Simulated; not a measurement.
Computed with DFT PBE, scalar-relativistic, plane waves, PAW. All cells share a 420 eV cutoff and Γ-centred k meshes spaced about 0.3 Å⁻¹ or finer (0.25 for metals, 2π included). Collinear spin in cells that started with moments and kept them past the coarse steps, no spin elsewhere.

These are static total energies at zero pressure. All come from trial cells, and lower structures may exist.

Question: These unrelaxed guesses for Y₅F are each relaxed within their symmetry. Order them by the energy at which they end, lowest first.
1.

```
Y F
1.0
     3.62000    0.00000    0.00000
    -1.81000    3.13501    0.00000
     0.00000    0.00000   14.50000
Y F
5 1
Direct
  0.66667 0.33333 0.90900
  0.33333 0.66667 0.09100
  0.00000 0.00000 0.50000
  0.33333 0.66667 0.70400
  0.66667 0.33333 0.29600
  0.00000 0.00000 0.00000
```

2.

```
Y F
1.0
     3.63000    0.00000    0.00000
    -1.81500    3.14367    0.00000
     0.00000    0.00000   28.90000
Y F
10 2
Direct
  0.66667 0.33333 0.74780
  0.00000 0.00000 0.64850
  0.00000 0.00000 0.84710
  0.33333 0.66667 0.45080
  0.66667 0.33333 0.54920
  0.66667 0.33333 0.94640
  0.33333 0.66667 0.05360
  0.00000 0.00000 0.15290
  0.33333 0.66667 0.25220
  0.00000 0.00000 0.35150
  0.66667 0.33333 0.02400
  0.33333 0.66667 0.97600
```

3.

```
Y F
1.0
    -4.01000    4.01000    2.53500
     4.01000   -4.01000    2.53500
     4.01000    4.01000   -2.53500
Y F
5 1
Direct
  0.00000 0.00000 0.00000
  0.60000 0.20000 0.80000
  0.20000 0.40000 0.60000
  0.40000 0.80000 0.20000
  0.80000 0.60000 0.40000
  0.50000 0.50000 0.00000
```

4.

```
Y F
1.0
     3.64436    0.00000    0.00000
    -1.82218    3.15611    0.00000
     0.00000    0.00000   14.57745
Y F
5 1
Direct
  0.66667 0.33333 0.40700
  0.00000 0.00000 0.60400
  0.00000 0.00000 0.00000
  0.33333 0.66667 0.20900
  0.33333 0.66667 0.80200
  0.00000 0.00000 0.15400
```

Answer: 2 (ends in P-3m1, 0 meV/atom), 4 (ends in P3m1, 48 meV/atom), 3 (ends in I4/m, 65 meV/atom), 1 (ends in P-3m1, 76 meV/atom).

The k mesh leaves some 4 meV/atom of noise in the energy of each metallic cell. A magnetic state wasn't ruled out in cells without spin, among them P-3m1 at 28.5 Å³/atom. The magnetic state reached may not be the lowest. Cells relaxed within their symmetry can be saddle points. Some types were kept out of the candidates beforehand, so the set may lack a known form.

Timing: 8 of the runs behind this (PBE cell relaxation; inputs of 6 to 12 atoms) took 3.1 to 98 s of wall time each (median 17 s), on one thread of AMD EPYC 9R45 (Zen 5). Launch command: `dft run input.yaml --threads 1 --pin off --max-ram 2560MiB --backend cpu --events-out ev --progress --plain --runs-dir out`. The hosts were shared, so the times are rough. The program was a development build.
